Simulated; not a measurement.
Wurtzite PbSe (no longer in that coordination), relaxed with r2SCAN, was run in a PAW code under altered settings. All numbers are computed, without spin polarisation but where a row says otherwise.

```
Pb Se
1.0
     5.17414    0.00000    0.00000
    -2.58707    4.48094    0.00000
     0.00000    0.00000    6.21478
Pb Se
2 2
Direct
  0.33333 0.66667 0.93510
  0.66667 0.33333 0.43510
  0.33333 0.66667 0.43990
  0.66667 0.33333 0.93990
```

The base run's other keys:
```yaml
kpoints:
  mp_grid: { grid: [6, 6, 2] }
hamiltonian:
  xc: hse06
scf:
  occupations: { method: fixed }
  n_extra_bands: 5
```

It takes 18 iterations with 2835 plane waves at 420 eV and 14 k points, and leaves a mean stress of +0.71 GPa. The gap over this mesh is 1.678 eV.

Outcomes, with energy and stress as changes against the base:
```tsv
setting	outcome	ΔF (meV/atom)	Δ mean stress (GPa)	gap on the mesh (eV)	iterations
scf.exx.max_outer_iter: 1	refused	–	–	–	–
PBE hybrid, exx coeff 0.3, omega 0.5 1/Å	converged	–	+0.2	1.386	16
basis.ecutwfc: 900	cut off	–	–	–	4
```
A dash marks a value that wasn't obtained or can't be compared. «Cut off» means the job's short time limit, which needn't be the setting's fault. Stress is positive in compression. The base's mesh is coarse for a hybrid, so its own values aren't converged.

- scf.exx.max_outer_iter: 1. The input is refused before any iteration. Error: invalid value for `scf.exx.max_outer_iter`: an exchange loop that starts behind the semilocal warm-up accepts no state before cycle 2, and this deck runs one: type 2 or more, or drop the key
- PBE hybrid, exx coeff 0.3, omega 0.5 1/Å. That is 30 % exact exchange, screened with ω = 0.5 1/Å, against HSE06's 25 % screened at 0.208 1/Å. The mean stress moves by +0.2 GPa and the gap on the mesh by -0.292 eV (to 1.386). Totals of different functionals aren't comparable.
- basis.ecutwfc: 900. It was cut off at its time limit, after 4 iterations (the base needs 18).

Spin-orbit coupling is left out; in compounds of Pb, Bi, Tl or Hg it can lower a gap by up to about 1 eV, split its edges or invert the bands.

The program warns that its thresholds are loose for a hybrid's stress.

The meshes of the hybrids are coarse, so their gaps aren't converged to the digits shown.
